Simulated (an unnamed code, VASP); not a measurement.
# Ga27N26 (V_N) in two plane-wave programs

One calculation is typed for both programs; each brings its own data sets. How far apart do they land? The cell is taken from a series of runs on this material, whose earlier steps may have relaxed, scaled, displaced or heated it; both programs get it as it stands.

Method: plane waves, with VASP 6.6.1 beside it; r2SCAN, in the unnamed code.

## (1) Starting point

The cell holds 53 atoms: 27 Ga and 26 N. Cell: a = 9.542 Å, b = 9.542 Å, c = 9.542 Å, α = 60.0°, β = 60.0°, γ = 60.0°. It derives from GaN (GaN (F-43m)). Nearest the centre at fractional (0.417, 0.417, 0.417): Ga15 at 1.97 Å, Ga17 at 1.97 Å, Ga14 at 1.98 Å, Ga23 at 1.98 Å, N33 at 3.16 Å, N35 at 3.16 Å, N41 at 3.16 Å, N43 at 3.16 Å.

As a file:

```cif
data_structure
_symmetry_space_group_name_H-M 'P 1'
_symmetry_Int_Tables_number 1
_cell_length_a 9.5421
_cell_length_b 9.5421
_cell_length_c 9.5421
_cell_angle_alpha 60.000
_cell_angle_beta 60.000
_cell_angle_gamma 60.000
_cell_volume 614.35
loop_
_atom_site_label
_atom_site_type_symbol
_atom_site_fract_x
_atom_site_fract_y
_atom_site_fract_z
_atom_site_occupancy
Ga1 Ga 0.00037 0.99921 0.99923 1
Ga2 Ga 0.00124 0.00005 0.33213 1
Ga3 Ga 0.00039 0.99920 0.66674 1
Ga4 Ga 0.00125 0.33212 0.00005 1
Ga5 Ga 0.00126 0.33211 0.33214 1
Ga6 Ga 0.00007 0.33186 0.66682 1
Ga7 Ga 0.00038 0.66672 0.99923 1
Ga8 Ga 0.00007 0.66677 0.33190 1
Ga9 Ga 0.00008 0.66678 0.66682 1
Ga10 Ga 0.33330 0.00006 0.00007 1
Ga11 Ga 0.33329 0.00008 0.33214 1
Ga12 Ga 0.33304 0.99891 0.66682 1
Ga13 Ga 0.33330 0.33212 0.00008 1
Ga14 Ga 0.33274 0.33156 0.33163 1
Ga15 Ga 0.33270 0.33152 0.66978 1
Ga16 Ga 0.33302 0.66677 0.99897 1
Ga17 Ga 0.33265 0.66983 0.33154 1
Ga18 Ga 0.33303 0.66678 0.66682 1
Ga19 Ga 0.66790 0.99918 0.99924 1
Ga20 Ga 0.66795 0.99890 0.33189 1
Ga21 Ga 0.66796 0.99889 0.66683 1
Ga22 Ga 0.66793 0.33186 0.99897 1
Ga23 Ga 0.67105 0.33146 0.33154 1
Ga24 Ga 0.66796 0.33184 0.66683 1
Ga25 Ga 0.66793 0.66675 0.99898 1
Ga26 Ga 0.66796 0.66677 0.33190 1
Ga27 Ga 0.66724 0.66607 0.66614 1
N28 N 0.08386 0.08269 0.08269 1
N29 N 0.08386 0.08268 0.41633 1
N30 N 0.08392 0.08276 0.74945 1
N31 N 0.08386 0.41630 0.08269 1
N32 N 0.08475 0.41639 0.41643 1
N33 N 0.08476 0.41640 0.74798 1
N34 N 0.08391 0.74942 0.08280 1
N35 N 0.08472 0.74798 0.41643 1
N36 N 0.08393 0.74941 0.74944 1
N37 N 0.41748 0.08268 0.08270 1
N38 N 0.41757 0.08357 0.41642 1
N39 N 0.41758 0.08358 0.74799 1
N40 N 0.41754 0.41638 0.08364 1
N41 N 0.41758 0.41639 0.74798 1
N42 N 0.41754 0.74799 0.08361 1
N43 N 0.41757 0.74798 0.41643 1
N44 N 0.41738 0.74936 0.74942 1
N45 N 0.75058 0.08274 0.08279 1
N46 N 0.74917 0.08353 0.41643 1
N47 N 0.75060 0.08274 0.74945 1
N48 N 0.74918 0.41636 0.08361 1
N49 N 0.74916 0.41638 0.41644 1
N50 N 0.75053 0.41622 0.74943 1
N51 N 0.75059 0.74939 0.08280 1
N52 N 0.75053 0.74936 0.41628 1
N53 N 0.75053 0.74934 0.74944 1
```

## (2) the unnamed code: single point, r2SCAN

The unnamed code runs on its PAW soft_1 files.

With cell and atoms fixed, the geometry can't cause a difference; cores, projectors, grids and the points listed under the comparison can.

Input file input.yaml:

```yaml
crystal:
  checkpoint: "../qp1.relax.run"
  host: checkpoint
basis:
  ecutwfc: 500
  xc_grid: 2
hamiltonian:
  xc: r2scan
  pseudopotentials: { kind: paw, paw: { folder: soft_1 } }
kpoints:
  mp_grid: { grid: [2, 2, 2], shift: [0.5, 0.5, 0.5] }
scf:
  occupations: { method: fixed }
  max_iter: 60
output:
  forces: true
  eigenvalues: true
  charged_corrections: { defect_position: [0.416667, 0.416667, 0.416667] }
checkpoint:
  read: "../qp1.relax.run"
  write: "../qp1.point_neutral.run"
  compress: false
  write_wavefunctions: false
  write_every: 100000
magnetization:
  spin_polarized: true
  initial_magnetization: 1
  spin_locking: { lock_magnetization: hard }
```

On the command line:

```sh
dft run input.yaml --threads 4 --pin off --max-ram 15073MiB --backend cpu --events-out ev --progress --plain --runs-dir out
```

Numbers of over 12 decimals in the logs are rounded to 6 here.

The log of the run:

```text
Warning: This run holds its total moment fixed (magnetization.spin_locking.lock_magnetization: hard) and mixes its density by anderson or broyden (scf.mixing.algorithm, typed or taken by auto). Slabs with a fixed moment have converged under broyden above another state at the same moment, at the default mixing steps and at smaller ones, and under scf.lower_state_search: standard, light or off a state that such a mixer [...]
checkpoint.read: the saved state was converged at a total charge of 1 e, and this run's is 0 e: a saved density that it takes is scaled to its electron count
crystal.checkpoint: the structure is that of <dir>, a `relax` run, at its step 4: its result, under r2scan at a charge of 1 e; 53 atoms read, 0 with a starting moment; this deck's charge is 0 e; crystal.structure_sha256 for this input is
Engine: dft, x86_64-unknown-linux-gnu
Pseudopotentials: kind: paw
Pseudopotential: Ga, paw, valence charge 13, recommended cutoff 500 eV (meta_gga), soft_1/Ga.paw
Pseudopotential: N, paw, valence charge 5, recommended cutoff 500 eV (meta_gga), soft_1/N.paw
Functional definition: r2SCAN
  parameter k0 = 0.174
  parameter k1 = 0.065
  parameter a1 = 4.9479
  exchange = r2scan_x(k0 = k0, k1 = k1, a1 = a1)
  correlation = r2scan_c
Crystal: 53 atoms, lattice volume = 614.353 Å³
Basis set: ecut = 500 eV, 15593 PW (Γ), exchange–correlation on 144×144×144 points (8 copies of the dense FFT grid, shifted against one another)
Bands: 294, of which v1, the nominal top of the filled ones, is band 241 counted from 1 (240 counted from 0)
Symmetry: 1 space group operations
Space group: P1 (ITA 1), of the structure as read, at distance tolerance 8.5e-5 Å
Magnetic group: BNS 1.1 (UNI 1), of the structure as read, at distance tolerance 8.5e-5 Å
k-points: 4 of 8 (time reversal used)
Non-local potential: Ga, projectors of the file, l = 0: 2, l = 1: 2, l = 2: 3, l = 3: 1
Non-local potential: N, projectors of the file, l = 0: 2, l = 1: 2, l = 2: 1
PAW form: soft (Blöchl's): semilocal exchange-correlation on the pseudo side does not see the compensation charge
PAW frozen core: Ga, regenerated for the run's functional (the file was generated under x = pbe(κ = 0.804, μ = 0.219515), c = pbe(β = 0.066725))
PAW frozen core: N, regenerated for the run's functional (the file was generated under x = pbe(κ = 0.804, μ = 0.219515), c = pbe(β = 0.066725))
PAW one-centre angular grid: Ga, 590 points (default); XC on 160 Gauss nodes
PAW one-centre angular grid: N, 302 points (default); XC on 160 Gauss nodes
Initial density: read from a saved state, or passed on in memory by an earlier SCF of this step, an earlier step, the calling program or the single point that the run made first
Starting moments: Σ|m| = 1 μB on 53 of 53 sites; this step starts from the density that it was given
Initial wavefunctions: those read from a saved state, or passed on in memory by an earlier step or the calling program
Functional: x = r2scan, c = r2scan; τ floored in thin density (d = 2e-4 eV/Å³)
iter 1 solved again at ethr=1.78e-4 eV; its pass at ethr=3.10e-3 eV (dr2=8.57e-1 eV) is discarded
SCF iter   1: F=—  HF=-112373.159927 eV  |F-HF|=—  |Δ(HF+E_count)|=         —  Δρ=6.34e-3 (↑6.34e-3 ↓5.06e-3)  dr2=8.40e-1  dr2_τ=1.01e-3  dr2_m=2.25e-2  M=1.000 μB ∫|m|=1.023 μB  β_m=0.30  ethr=1.78e-4  ⟨swp⟩=1.0  Hψ=6568  notcnv=0  defer=380
preconditioner: auto → Resta (q_TF=auto, 2.619 Å⁻¹)  ε∞=4.7  [insulator: Δε(μ)=0.373 eV  Ē_g=17.194 eV  n_scr=168 (ndim 8)  ℏωp=32.9 eV  f_vac=0.001  ε∞_Penn≈4.7]
spin=Collinear: Resta preconditioning applied to the charge; magnetization (m = ρ↑ − ρ↓) channel mixes plain (no charge-response kernel on spin).
SCF iter   2: F=—  HF=-112373.008683 eV  |F-HF|=—  |Δ(HF+E_count)|=   1.51e-1  Δρ=4.06e-3 (↑4.06e-3 ↓2.85e-3)  dr2=3.62e-1  dr2_τ=2.00e-4  dr2_m=1.26e-2  M=1.000 μB ∫|m|=1.038 μB  β_m=1.20  ethr=1.75e-4  ⟨swp⟩=2.0  Hψ=2002  notcnv=0  defer=411  κ⁻¹=1.0e0(r=1)
SCF iter   3: F=—  HF=-112372.949567 eV  |F-HF|=—  |Δ(HF+E_count)|=   5.91e-2  Δρ=8.38e-4 (↑8.38e-4 ↓7.66e-4)  dr2=2.84e-2  dr2_τ=8.06e-5  dr2_m=2.42e-4  M=1.000 μB ∫|m|=1.104 μB  β_m=1.20  ethr=7.52e-5  ⟨swp⟩=3.0  Hψ=3719  notcnv=0  defer=411  κ⁻¹=1.3e-2(r=2)
SCF iter   4: F=—  HF=-112372.947448 eV  |F-HF|=—  |Δ(HF+E_count)|=   2.12e-3  Δρ=6.78e-4 (↑6.72e-4 ↓6.78e-4)  dr2=8.63e-3  dr2_τ=3.26e-5  dr2_m=3.02e-5  M=1.000 μB ∫|m|=1.103 μB  β_m=1.20  ethr=5.91e-6  ⟨swp⟩=2.4  Hψ=4452  notcnv=0  defer=411  κ⁻¹=9.4e-3(r=3)
[...]
k-point 1 ↑: bands = [... 237 lower, 8.8043, 8.9576, 9.4845, 12.0808, 12.6627, 12.7958, 13.3672, 13.6306, ... 49 higher]
  k-point 2 ↑: bands = [... 237 lower, 8.8044, 8.9576, 9.4846, 12.0805, 12.6627, 12.7967, 13.3671, 13.6305, ... 49 higher]
  k-point 3 ↓: bands = [... 237 lower, 8.8312, 8.9784, 9.6445, 12.4358, 12.8146, 13.1865, 13.4237, 13.7123, ... 49 higher]
```

Run time: 2.7 min. Hardware: 4 threads of Intel Xeon 6975P-C (Granite Rapids), shared host; peak memory 4.9 GiB.

## (3) VASP: single point, r2SCAN

The same cell, functional and mesh now go to VASP, with its own data sets.

Lines of VASP's logs that name or quote its potential files are left out.

Input file INCAR:

```
SYSTEM = Ga27N26
PREC = Accurate
ENCUT = 580
EDIFF = 1E-06
NELM = 200
ISMEAR = 0
SIGMA = 0.01
LREAL = Auto
ALGO = Normal
METAGGA = R2SCAN
LASPH = .TRUE.
NBANDS = 278
ISPIN = 2
MAGMOM = 0 0.01 0 0.01 0 0 0 0 0 0.01 0 0 0 0.01 0.03 0 0.03 0 0 0 0 0 0.03 0 0 0 0 0.01 0.01 0.01 0.01 0.01 0.02 0.01 0.02 0.01 0.01 0.01 0.02 0.01 0.02 0.02 0.02 0.01 0.01 0.02 0.01 0.02 0.02 0.01 0.01 0.01 0.01
LORBIT = 11
LWAVE = .FALSE.
LCHARG = .FALSE.
ISIF = 2
ISYM = 0
NUPDOWN = 1
GGA_COMPAT = .FALSE.
LMIXTAU = .TRUE.
```

Input file POSCAR:

```
Ga27N26
1.0
    0.0000000000      6.7472908298      6.7472908298
    6.7472908298      0.0000000000      6.7472908298
    6.7472908298      6.7472908298      0.0000000000
Ga N
27 26
Direct
    0.0003724899      0.9992100160      0.9992305138
    0.0012387107      0.0000502904      0.3321287969
    0.0003856379      0.9992043907      0.6667432642
    0.0012498682      0.3321243065      0.0000501881
    0.0012584655      0.3321139867      0.3321350185
    0.0000726613      0.3318623019      0.6668162627
    0.0003812949      0.6667235666      0.9992326184
    0.0000709071      0.6667711347      0.3319003981
    0.0000762048      0.6667786956      0.6668188337
    0.3332961435      0.0000610398      0.0000713749
    0.3332922775      0.0000772036      0.3321371856
    0.3330357023      0.9989108872      0.6668167051
    0.3333020156      0.3321180343      0.0000835368
    0.3327353152      0.3315619110      0.3316264842
    0.3327003242      0.3315201183      0.6697811956
    0.3330221541      0.6667707397      0.9989654009
    0.3326546215      0.6698312412      0.3315442365
    0.3330336354      0.6667766839      0.6668163343
    0.6679041110      0.9991822789      0.9992411034
    0.6679549525      0.9988999330      0.3318908742
    0.6679604227      0.9988860849      0.6668292404
    0.6679305413      0.3318560834      0.9989740624
    0.6710480969      0.3314564705      0.3315390603
    0.6679594817      0.3318389993      0.6668315607
    0.6679343141      0.6667544652      0.9989761351
    0.6679580875      0.6667690838      0.3318951433
    0.6672427058      0.6660723947      0.6661358230
    0.0838620365      0.0826878649      0.0826919393
    0.0838556098      0.0826752393      0.4163288067
    0.0839237521      0.0827571127      0.7494450709
    0.0838597229      0.4163040155      0.0826935482
    0.0847488849      0.4163919708      0.4164278035
    0.0847590120      0.4163983316      0.7479797623
    0.0839104895      0.7494158401      0.0828003395
    0.0847153357      0.7479803679      0.4164292535
    0.0839321048      0.7494118876      0.7494407452
    0.4174809633      0.0826758797      0.0827017362
    0.4175692953      0.0835746073      0.4164249346
    0.4175806528      0.0835753676      0.7479920256
    0.4175415481      0.4163837143      0.0836402113
    0.4175834805      0.4163917101      0.7479809672
    0.4175433328      0.7479938349      0.0836106755
    0.4175691743      0.7479763048      0.4164276811
    0.4173830231      0.7493614603      0.7494249121
    0.7505808626      0.0827448861      0.0827918978
    0.7491736698      0.0835273171      0.4164294810
    0.7505961021      0.0827357125      0.7494490471
    0.7491801111      0.4163592371      0.0836113784
    0.7491606835      0.4163817277      0.4164399716
    0.7505275798      0.4162153954      0.7494320890
    0.7505873246      0.7493906488      0.0827986462
    0.7505306556      0.7493562796      0.4162755205
    0.7505306161      0.7493431013      0.7494351672
```

Input file KPOINTS:

```
Points of the shifted mesh
8
Reciprocal
 0.2500000000  0.2500000000  0.2500000000 1
 0.2500000000  0.2500000000  0.7500000000 1
 0.2500000000  0.7500000000  0.2500000000 1
 0.2500000000  0.7500000000  0.7500000000 1
 0.7500000000  0.2500000000  0.2500000000 1
 0.7500000000  0.2500000000  0.7500000000 1
 0.7500000000  0.7500000000  0.2500000000 1
 0.7500000000  0.7500000000  0.7500000000 1
```

Potentials, in the order of the species: Ga_d and N (PBE family, release 64).

On the command line:

```sh
export OMP_NUM_THREADS=3
mpirun -np 1 vasp_std
```

The log of the run:

```text
[banner, memory and clock lines left out]
running    1 mpi-ranks, on    1 nodes
[...]
Offloading initialized ...    1 GPUs detected
[...]
|                                                                             |
|               ----> ADVICE to this user running VASP <----                  |
|                                                                             |
|     You enforced a specific xc type in the INCAR file but a different       |
|     [... a line on the potential file left out ...]
|     I HOPE YOU KNOW WHAT YOU ARE DOING!                                     |
|                                                                             |

 LDA part: xc-table for (None), standard interpolation
 POSCAR, INCAR and KPOINTS ok, starting setup
[...]
entering main loop
       N       E                     dE             d eps       ncg     rms          rms(c)
DAV:   1     0.953734332736E+04    0.95373E+04   -0.18733E+05  9216   0.355E+03
DAV:   2     0.195930100026E+04   -0.75780E+04   -0.72189E+04  8896   0.104E+03
DAV:   3    -0.308977711322E+03   -0.22683E+04   -0.21402E+04 10416   0.357E+02
DAV:   4    -0.661803963867E+03   -0.35283E+03   -0.34085E+03  9776   0.138E+02
[...]
DAV:  20    -0.577686481983E+03   -0.14847E-04   -0.13346E-06  5856   0.317E-02    0.555E-03
DAV:  21    -0.577686485497E+03   -0.35146E-05   -0.72122E-06  8928   0.154E-02    0.271E-03
DAV:  22    -0.577686484685E+03    0.81232E-06   -0.81780E-07  5488   0.667E-03
   1 F= -.57768648E+03 E0= -.57768648E+03  d E =-.450471E-16  mag=     1.0000
```

From OUTCAR (step 3):

```text
  FREE ENERGIE OF THE ION-ELECTRON SYSTEM (eV)
  ---------------------------------------------------
  free  energy   TOTEN  =      -577.6864846848 eV

  energy  without entropy=     -577.6864846848  energy(sigma->0) =     -577.68648468

 magnetization (x)
# of ion       s       p       d       tot
------------------------------------------
    1        0.002   0.000  -0.000   0.002
    2        0.010   0.005   0.000   0.015
    3        0.002   0.000  -0.000   0.002
    4        0.010   0.005   0.000   0.015
    5        0.005   0.001   0.000   0.006
    6        0.002   0.000  -0.000   0.002
    7        0.002   0.000  -0.000   0.002
    8        0.002   0.000  -0.000   0.002
    9        0.001   0.000  -0.000   0.002
   10        0.010   0.005   0.000   0.015
   11        0.005   0.001   0.000   0.006
   12        0.002   0.000  -0.000   0.002
   13        0.005   0.001   0.000   0.006
[...]
--------------------------------------------------
tot          0.347   0.267   0.013   0.626

[... 1 further part left out ...]
```

The run ends at a pressure of 1.62 GPa, with forces up to 0.95 eV/Å.

## (4) Differences

Known differences besides the potentials themselves: VASP starts from the moments at which the unnamed code ended; VASP keeps PBE cores, the unnamed code makes them for the functional; fixed occupations in the unnamed code, narrow Gaussian smearing in VASP; the cutoff is 500 eV in the unnamed code and 580 eV in VASP (PREC = Accurate, projectors in real space); site moments are counted in spheres of each program's own size. Total energies have different zeros and are not compared.

Compared:

| quantity | unnamed code | VASP | difference |
| --- | --- | --- | --- |
| total moment, fixed by the input (μB) | 1.00 | 1.00 | 0.00 |
| moment on Ga15 (μB) | 0.03 | 0.08 | -0.06 |
| moment on Ga17 (μB) | 0.03 | 0.08 | -0.06 |
| moment on Ga23 (μB) | 0.03 | 0.08 | -0.06 |

Forces on 7 of the 53 atoms, those with the largest forces and the largest differences (eV/Å; atoms numbered as in POSCAR):

| atom | unnamed code x, y, z | VASP x, y, z |
| --- | --- | --- |
| Ga14 | 0.458, 0.458, 0.458 | 0.497, 0.493, 0.492 |
| Ga15 | -0.544, -0.543, 0.421 | -0.583, -0.586, 0.463 |
| Ga17 | -0.544, 0.422, -0.544 | -0.583, 0.463, -0.587 |
| Ga23 | 0.422, -0.544, -0.544 | 0.466, -0.582, -0.583 |
| N33 | 0.295, 0.022, -0.282 | 0.298, 0.020, -0.289 |
| N35 | 0.294, -0.280, 0.023 | 0.297, -0.287, 0.021 |
| N39 | 0.022, 0.294, -0.282 | 0.021, 0.296, -0.287 |

The forces differ by 12 meV/Å r.m.s., which is 6.0 % of the r.m.s. force of 0.195 eV/Å (both taken over all components).

## (5) Summary of results

```json
{
  "r.m.s. force difference (single point, r2SCAN)": "12 meV/Å"
}
```

What this shows: The r.m.s. force difference is 12 meV/Å (single point, r2SCAN), at about the 12 meV/Å picked in this series as the mark of a large difference. How closely two codes agree says nothing of how well the functional describes the real material.

[Lines on the potential files, build, host, timing and source positions are cut from VASP's logs without a mark.]

[Logs are printed without paths, hosts, clocks, repeated set-up lines and the standing remarks that a program may print on its own settings, such as how far it seeks lower states.]

[Hosts, paths, dates, database ids (printed as entryN), source tags and the programs' standing remarks are cut or masked in the printed files.]

[VASP runs that did not converge can be left out without a line of their own.]
